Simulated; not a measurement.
## Calculated with an electronic-structure code: KCF₂, relaxation

Input:

```yaml
crystal:
  lattice:
    - [-2.90107537, 2.91840552, 3.57531822]
    - [2.66915028, -2.86654433, 3.33903737]
    - [3.05456132, 3.02002928, -3.53213827]
  atoms:
    - { symbol: K, position: [0.264474, 0.270887, 0.020439] }
    - { symbol: K, position: [0.747225, 0.755414, 0.00893] }
    - { symbol: C, position: [0.47947, 0.976511, 0.479542] }
    - { symbol: C, position: [0.991079, 0.487565, 0.48165] }
    - { symbol: F, position: [0.645218, 0.148767, 0.795159] }
    - { symbol: F, position: [0.156502, 0.366699, 0.511145] }
    - { symbol: F, position: [0.36508, 0.856911, 0.204595] }
    - { symbol: F, position: [0.854502, 0.639857, 0.483437] }
kpoints:
  mp_grid: { grid: [4, 4, 4], shift: [0.0, 0.0, 0.5] }
magnetization:
  spin_polarized: false
scf:
  occupations: { method: fermi_dirac }
  lower_state_search: "off"
hamiltonian:
  pseudopotentials: { kind: paw }
  xc: pbe
basis:
  ecutwfc: 420
  fft_grid_basis: typed
relax:
  max_steps: 80
output:
  forces: true
  stress: true
  eigenvalues: true
  bader: false
  populations: true
  elf: true
  write_potential: true
  volumetric_format: npy
  dos:
    e_range: [-12, 8]
    de: 0.05
    projected: { site_lists: { C: [C], F: [F], K: [K] } }
  write_density: true
checkpoint:
  read: saved_state
```

Launch command:

```bash
dft run input.yaml --threads 2 --pin off --max-ram 2560MiB --backend cpu --events-out ev --progress --plain --runs-dir out
```

Origin of the cell: a known structure type with other elements, at an estimated volume, so it need not be a known compound.

The smearing width isn't typed, so it takes its default of 0.1 eV.

The saved state is a converged single point of the same cell.

Steps:

```csv
step,ΔF (meV/atom),max force component (eV/Å),SCF iterations,step was
1,0.0,13.174,6,accepted
3,-1322.9,4.884,10,accepted
5,-1642.0,1.171,10,accepted
7,-1711.6,0.773,10,accepted
9,-1716.5,0.475,9,accepted
11,-1723.9,0.219,9,accepted
13,-1732.5,0.964,9,accepted
15,-1796.4,1.154,8,accepted
17,-1867.3,0.713,8,accepted
19,-1984.2,1.305,7,accepted
21,-2047.3,2.998,7,rejected
23,-2080.0,0.219,7,accepted
25,-2088.9,0.202,7,accepted
27,-2090.9,0.082,9,accepted
29,-2094.1,0.276,7,accepted
31,-2099.5,0.342,7,accepted
33,-2103.2,0.185,6,accepted
35,-2103.9,0.051,5,accepted
37,-2103.9,0.042,7,accepted
39,-2104.0,0.024,7,accepted
41,-2104.1,0.064,8,accepted
43,-2123.2,1.512,7,accepted
45,-2165.8,1.179,7,accepted
47,-2196.6,1.095,6,accepted
49,-2221.4,0.657,7,accepted
51,-2215.5,1.223,8,rejected
53,-2231.6,0.100,7,accepted
55,-2232.1,0.026,7,accepted
57,-2232.2,0.019,6,accepted
59,-2232.2,0.007,5,accepted
```

Step 1, with forces in eV/Å:

```xyz
8
Lattice="-2.901 2.918 3.575 2.669 -2.867 3.339 3.055 3.020 -3.532" Properties=species:S:1:pos:R:3:forces:R:3 pbc="T T T" step=1
K     0.018    0.057    1.778   -0.127   -0.077   -0.175
K    -0.124    0.042    5.162   -0.104    0.024    0.317
C     2.680    0.048    3.281    4.947    4.789   -7.314
C    -0.103    2.949    3.470   -5.270   -3.526   -6.217
F     0.954    3.858   -0.005    5.244    5.217    2.591
F     2.086    0.949   -0.021   -7.044   13.174    3.478
F     1.853   -0.773    3.444  -10.161  -10.178    4.529
F     0.706    2.120    3.484   12.515   -9.424    2.792
```

Step 5, with forces in eV/Å:

```xyz
8
Lattice="-2.901 2.918 3.575 2.669 -2.867 3.339 3.055 3.020 -3.532" Properties=species:S:1:pos:R:3:forces:R:3 pbc="T T T" step=5
K    -0.130   -0.035    1.781    0.127    0.117    0.377
K    -0.201    0.085    5.456    0.022   -0.083   -0.201
C     2.676    0.094    2.736    0.121   -0.064    0.080
C    -0.119    2.909    2.920   -0.004    0.139   -0.274
F     1.001    3.867    0.231   -1.069   -0.985   -0.095
F     2.185    1.144    0.160    0.871   -1.171    0.060
F     1.816   -0.826    3.613    0.895    0.944   -0.090
F     0.842    2.014    3.696   -0.964    1.102    0.139
```

Step 9, with forces in eV/Å:

```xyz
8
Lattice="-2.901 2.918 3.575 2.669 -2.867 3.339 3.055 3.020 -3.532" Properties=species:S:1:pos:R:3:forces:R:3 pbc="T T T" step=9
K    -0.102    0.050    1.910   -0.020   -0.021    0.015
K    -0.216    0.062    5.390   -0.001   -0.009   -0.004
C     2.703    0.006    2.699   -0.004    0.060    0.300
C    -0.108    2.910    2.838    0.050    0.155    0.474
F     0.779    3.784    0.230   -0.101   -0.083   -0.211
F     2.331    1.060    0.136    0.085   -0.140   -0.166
F     1.931   -0.769    3.660   -0.023   -0.005   -0.245
F     0.752    2.148    3.731    0.014    0.040   -0.169
```

Step 13, with forces in eV/Å:

```xyz
8
Lattice="-2.901 2.918 3.575 2.669 -2.867 3.339 3.055 3.020 -3.532" Properties=species:S:1:pos:R:3:forces:R:3 pbc="T T T" step=13
K    -0.090    0.137    1.869    0.015    0.000   -0.002
K    -0.191    0.149    5.285   -0.017    0.060   -0.020
C     2.759   -0.149    2.730    0.095   -0.127    0.296
C    -0.317    2.715    3.135    0.594    0.390    0.964
F     0.579    3.766    0.237   -0.094   -0.169   -0.135
F     2.560    1.110    0.138   -0.213   -0.188   -0.534
F     1.747   -0.758    3.599    0.235    0.123   -0.118
F     1.024    2.280    3.600   -0.616   -0.090   -0.454
```

Step 17, with forces in eV/Å:

```xyz
8
Lattice="-2.901 2.918 3.575 2.669 -2.867 3.339 3.055 3.020 -3.532" Properties=species:S:1:pos:R:3:forces:R:3 pbc="T T T" step=17
K    -0.062    0.164    1.774    0.009    0.061   -0.075
K    -0.196    0.163    5.227   -0.016   -0.110   -0.005
C     2.971   -0.354    2.725   -0.052    0.404   -0.281
C    -0.461    2.738    3.885    0.306    0.243    0.714
F     0.521    3.806   -0.010    0.107   -0.105   -0.484
F     2.643    1.187    0.005   -0.020   -0.245    0.267
F     1.747   -0.703    3.483   -0.018    0.002   -0.270
F     0.906    2.250    3.504   -0.318   -0.250    0.136
```

Step 22, with forces in eV/Å:

```xyz
8
Lattice="-2.901 2.918 3.575 2.669 -2.867 3.339 3.055 3.020 -3.532" Properties=species:S:1:pos:R:3:forces:R:3 pbc="T T T" step=22
K    -0.163    0.249    1.708    0.043    0.008   -0.023
K    -0.249    0.128    5.287   -0.124   -0.028   -0.005
C     3.011   -0.275    2.330   -0.082   -0.104   -0.547
C    -0.395    2.746    4.490   -0.094   -0.095    0.582
F     0.646    3.874   -0.418    0.090   -0.066    0.127
F     2.701    1.137    0.375   -0.001   -0.063   -0.101
F     1.799   -0.645    3.169    0.146    0.167   -0.071
F     0.721    2.036    3.652    0.023    0.181    0.039
```

Step 27, with forces in eV/Å:

```xyz
8
Lattice="-2.901 2.918 3.575 2.669 -2.867 3.339 3.055 3.020 -3.532" Properties=species:S:1:pos:R:3:forces:R:3 pbc="T T T" step=27
K    -0.077    0.256    1.698    0.024   -0.002   -0.045
K    -0.758    0.065    5.263   -0.021    0.005    0.002
C     3.051   -0.282    2.314    0.035   -0.046   -0.003
C    -0.316    2.684    4.546    0.049   -0.029   -0.043
F     0.859    3.874   -0.445   -0.014    0.082    0.009
F     2.596    1.072    0.313   -0.006   -0.037    0.004
F     1.904   -0.502    3.246   -0.030    0.010    0.004
F     0.813    2.083    3.658   -0.038    0.017    0.071
```

Step 31, with forces in eV/Å:

```xyz
8
Lattice="-2.901 2.918 3.575 2.669 -2.867 3.339 3.055 3.020 -3.532" Properties=species:S:1:pos:R:3:forces:R:3 pbc="T T T" step=31
K     0.035    0.329    1.641   -0.050   -0.045    0.016
K    -1.254   -0.006    5.028    0.088    0.068    0.163
C     3.223   -0.200    2.429   -0.124    0.158   -0.342
C    -0.136    2.482    4.658   -0.032    0.101    0.240
F     0.761    4.221   -0.647   -0.010   -0.158   -0.065
F     2.414    0.759    0.302    0.035   -0.258    0.117
F     2.027   -0.354    3.326    0.068   -0.015   -0.032
F     1.002    2.021    3.857    0.027    0.147   -0.096
```

Step 34, with forces in eV/Å:

```xyz
8
Lattice="-2.901 2.918 3.575 2.669 -2.867 3.339 3.055 3.020 -3.532" Properties=species:S:1:pos:R:3:forces:R:3 pbc="T T T" step=34
K     0.048    0.292    1.768    0.009    0.013   -0.013
K    -1.226    0.001    5.034   -0.015   -0.018    0.030
C     3.251   -0.171    2.391   -0.032   -0.006   -0.081
C    -0.144    2.461    4.649    0.055   -0.027    0.066
F     0.737    4.217   -0.706    0.018    0.014    0.019
F     2.268    0.697    0.321   -0.063    0.049   -0.029
F     2.115   -0.394    3.345   -0.001   -0.008    0.012
F     1.021    2.149    3.791    0.030   -0.018   -0.003
```

Step 38, with forces in eV/Å:

```xyz
8
Lattice="-2.901 2.918 3.575 2.669 -2.867 3.339 3.055 3.020 -3.532" Properties=species:S:1:pos:R:3:forces:R:3 pbc="T T T" step=38
K     0.049    0.312    1.781    0.000    0.000    0.000
K    -1.236   -0.003    5.038    0.006   -0.003   -0.003
C     3.251   -0.174    2.387   -0.004   -0.022    0.002
C    -0.131    2.450    4.648    0.000    0.003   -0.001
F     0.739    4.217   -0.707    0.001    0.021    0.002
F     2.244    0.676    0.315    0.000   -0.004    0.000
F     2.115   -0.395    3.340    0.003    0.001   -0.006
F     1.040    2.168    3.792   -0.006    0.003    0.006
```

Step 42, with forces in eV/Å:

```xyz
8
Lattice="-2.901 2.918 3.575 2.669 -2.867 3.339 3.055 3.020 -3.532" Properties=species:S:1:pos:R:3:forces:R:3 pbc="T T T" step=42
K    -0.048    0.435    1.825    0.015    0.046   -0.022
K    -1.031   -0.117    4.954   -0.020    0.045    0.047
C     3.200   -0.315    2.404   -0.057   -0.471   -0.294
C    -0.073    2.413    4.648    0.115    0.604   -0.193
F     0.879    4.267   -0.619    0.008    0.400    0.137
F     2.039    0.520    0.362    0.383   -0.410    0.160
F     2.027   -0.309    3.260   -0.022   -0.123   -0.048
F     1.078    2.357    3.760   -0.421   -0.090    0.213
```

Step 46, with forces in eV/Å:

```xyz
8
Lattice="-2.901 2.918 3.575 2.669 -2.867 3.339 3.055 3.020 -3.532" Properties=species:S:1:pos:R:3:forces:R:3 pbc="T T T" step=46
K    -0.268    0.577    1.624    0.096   -0.078   -0.101
K    -0.671   -0.159    5.013   -0.281   -0.242   -0.177
C     3.096   -0.722    2.342   -0.998   -0.062   -0.328
C    -0.086    2.485    4.631    1.243    0.889    0.321
F     1.210    4.524   -0.317   -0.071   -0.097    0.242
F     2.052    0.577    0.591    0.098   -0.141   -0.320
F     1.865   -0.262    3.061    0.339   -0.126    0.163
F     0.872    2.231    3.648   -0.425   -0.144    0.199
```

Step 50, with forces in eV/Å:

```xyz
8
Lattice="-2.901 2.918 3.575 2.669 -2.867 3.339 3.055 3.020 -3.532" Properties=species:S:1:pos:R:3:forces:R:3 pbc="T T T" step=50
K    -0.155    0.511    1.520    0.013    0.036   -0.014
K    -1.208   -0.070    4.948    0.041   -0.035   -0.028
C     2.957   -0.839    2.375   -0.481    0.398   -0.136
C     0.102    2.533    4.692    0.097   -0.197    0.285
F     1.103    4.685   -0.302    0.050   -0.054   -0.071
F     2.433    0.662    0.465    0.340   -0.208    0.103
F     1.847   -0.180    3.065    0.207   -0.214   -0.023
F     0.992    1.950    3.830   -0.266    0.273   -0.113
```

Step 55, with forces in eV/Å:

```xyz
8
Lattice="-2.901 2.918 3.575 2.669 -2.867 3.339 3.055 3.020 -3.532" Properties=species:S:1:pos:R:3:forces:R:3 pbc="T T T" step=55
K    -0.112    0.428    1.457    0.014    0.010   -0.018
K    -1.242   -0.064    4.891   -0.015   -0.023    0.001
C     2.839   -0.857    2.406   -0.018    0.010    0.026
C     0.079    2.537    4.747    0.011    0.008   -0.019
F     1.210    4.680   -0.435    0.008    0.000    0.017
F     2.533    0.725    0.522   -0.014    0.007    0.012
F     1.851   -0.119    3.138    0.021   -0.004   -0.009
F     0.913    1.920    3.867   -0.007   -0.008   -0.010
```

Step 60, with forces in eV/Å:

```xyz
8
Lattice="-2.901 2.918 3.575 2.669 -2.867 3.339 3.055 3.020 -3.532" Properties=species:S:1:pos:R:3:forces:R:3 pbc="T T T" step=60
K    -0.098    0.405    1.442    0.000    0.000   -0.001
K    -1.274   -0.062    4.893    0.000    0.001    0.000
C     2.835   -0.861    2.403    0.004   -0.001   -0.003
C     0.078    2.539    4.746    0.001   -0.003    0.002
F     1.220    4.683   -0.427    0.000   -0.001   -0.001
F     2.544    0.740    0.534    0.003   -0.002   -0.003
F     1.870   -0.107    3.145   -0.002   -0.002    0.003
F     0.896    1.915    3.857   -0.006    0.007    0.004
```

```
Free energy lowered by  : 2232.2 meV/atom
Final pressure          : 5.85 GPa
Relaxation steps listed : 60
```

Caveats: the SCF threshold is looser than advised for a stress; the given cell is far from equilibrium, with atoms too close or a volume far off.

It ran for 10 min on 2 threads of Arm Neoverse V1, on a shared host, peak memory 0.44 GiB, from a saved density.
